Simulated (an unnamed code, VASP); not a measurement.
## One calculation of TlBr, two programs

File INCAR:

```
PREC = Accurate
ENCUT = 520
EDIFF = 1E-7
ISMEAR = -1
SIGMA = 0.02
LREAL = False
LASPH = True
NELM = 100
ALGO = Fast
ISIF = 2
LWAVE = False
LCHARG = True
GGA = PE
LELF = True
LVHAR = True
NBANDS = 17
```

KPOINTS

```
regular mesh
0
Gamma
  6 6 6
```

File POSCAR:

```
TlBr
1.0
    3.9949064133      0.0000000000      0.0000000000
    0.0000000000      3.9949064133      0.0000000000
    0.0000000000      0.0000000000      3.9949064133
Tl Br
1 1
Direct
    0.0000000000      0.0000000000      0.0000000000
    0.5000000000      0.5000000000      0.5000000000
```

Input for the unnamed code:

```yaml
crystal:
  lattice:
    - [3.9949064133, 0.0, 0.0]
    - [0.0, 3.9949064133, 0.0]
    - [0.0, 0.0, 3.9949064133]
  atoms:
    - { symbol: Tl, position: [0.0, 0.0, 0.0] }
    - { symbol: Br, position: [0.5, 0.5, 0.5] }
kpoints:
  mp_grid: { grid: [6, 6, 6] }
  band_path:
    path:
      - [[0.0, 0.0, 0.0], [0.0, 0.5, 0.0], [0.5, 0.5, 0.0], [0.0, 0.0, 0.0], [0.5, 0.5, 0.5], [0.0, 0.5, 0.0]]
      - [[0.5, 0.5, 0.5], [0.5, 0.5, 0.0]]
    npoints: 10
hamiltonian:
  xc: pbe
scf:
  occupations: { method: fermi_dirac, width: 0.02 }
  n_extra_bands: 4
output:
  forces: true
  stress: true
  eigenvalues: true
```

The cell was built by a generator and needn't be a form met in nature.

Alike in both runs: task single point; functional PBE; k mesh 6 × 6 × 6; occupations fermi-dirac, width 0.02 eV; no spin polarisation.

|  | VASP | unnamed code |
| --- | --- | --- |
| version | VASP 6.6.1 | unnamed code |
| potentials or method | VASP PAW PBE potentials, release 64 (Tl_d, Br) | plane waves, PAW |
| plane-wave cutoff (eV) | 520 | 420 |
| valence electrons in the cell | 20 | 20 |

VASP gave:

- gap on the k mesh at the Fermi level (eV): 1.89
- pressure (GPa): 0.9

Problem. Estimate the unnamed code's values.

Solution. gap on the k mesh at the Fermi level (eV): 1.88; pressure (GPa): 1.0.

With one functional, cell and mesh, what is left measures potentials, basis and numerics.

Caveats: spin-orbit coupling is left out, which as a rule narrows the gap of such compounds by several tenths of an eV. A k mesh can miss the band edges. Expect the measured gap to be larger: semilocal functionals such as PBE lack the derivative discontinuity.
